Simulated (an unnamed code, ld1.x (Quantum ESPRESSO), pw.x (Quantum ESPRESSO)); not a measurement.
**Equation-of-state test of one RRKJ potential (bismuth (Bi))**

* Element: Bi
* Generator: ld1.x (Quantum ESPRESSO) 7.5
* Type: norm-conserving RRKJ (Kleinman–Bylander form)
* Functional: PBE
* Relativity: scalar-relativistic
* Frozen core: [Xe] 4f14
* Valence charge: 15
* Reference configuration: 5d10 6s2 6p2.5 (charge +0.5)
* Partial waves: 6p (bound): rc 2.00 bohr; 5d (bound): rc 1.70 bohr; 6s (bound): rc 2.00 bohr
* Local potential: the s channel
* Core correction: a·sin(br)/r model core inside 1.35 bohr
* rho0: 0.005

Atomic tests: cutoffs needed: 50 Ry and 60 Ry (the cutoffs (Ry, on a coarse ladder) from which the occupation-weighted sum of valence levels, in a spherical-Bessel basis at the reference potential, stays within 10 and 1 mRy of its value at 400 Ry); ghost test: no extra level below or beside the all-electron valence levels (p, d, s, f tested) (spherical-Bessel basis up to 400 Ry, 20 bohr box); largest excitation error: -219 meV (all-electron minus pseudo) for 5d9 6s2 6p4, out of 7 test configurations.

Crystal test: fcc Bi in pw.x 7.5, no spin, 11³ k-points, Fermi–Dirac smearing 0.01 Ry, cutoffs 75/300 Ry. The reference is all-electron LAPW (unnamed code) with the same functional, mesh and smearing; V0 and B0 come from Birch–Murnaghan fits to the pressures at five volumes. Errors are pseudo minus all-electron; Δ is the rms difference of the E(V) curves that follow from these fits, minima aligned, over ±6 % about the mean V0. Mesh and smearing are coarse, so the numbers serve the comparison and aren't converged zero-temperature values; the lattice is a test structure that the element need not adopt.

| V (Å³/atom) | P all-electron (GPa) | P pseudo (GPa) |
| --- | --- | --- |
| 30.257 | 2.99 | 3.86 |
| 31.053 | 1.43 | 2.21 |
| 31.849 | 0.07 | 0.76 |
| 32.645 | -1.11 | -0.49 |
| 33.441 | -2.14 | -1.58 |

All-electron: a0 = 5.034 Å (V0 = 31.89 Å³/atom), B0 = 50.3 GPa.

Pseudopotential: mean pressure error (GPa): +0.71; a0 (Å): 5.056; a0 error (%): +0.44; B0 error (%): -0.1; Δ (meV/atom): 4.7.

Problem. At the middle volume, how do free energy and pressure move when the wave cutoff is lowered (ecutrho kept at four times it)?

Solution.

```json
{"cutoff (Ry)": "34", "shift of F (meV/atom)": "+9857.8", "shift of P (GPa)": "-239.52"}
{"cutoff (Ry)": "45", "shift of F (meV/atom)": "+675.3", "shift of P (GPa)": "-29.02"}
{"cutoff (Ry)": "60", "shift of F (meV/atom)": "+2.1", "shift of P (GPa)": "-0.26"}
```

The run at the middle volume (56 k-points, 8 iterations) took about 21 s on one core of a shared host (Neoverse-V2, 32 threads, 247 GiB, load 26).
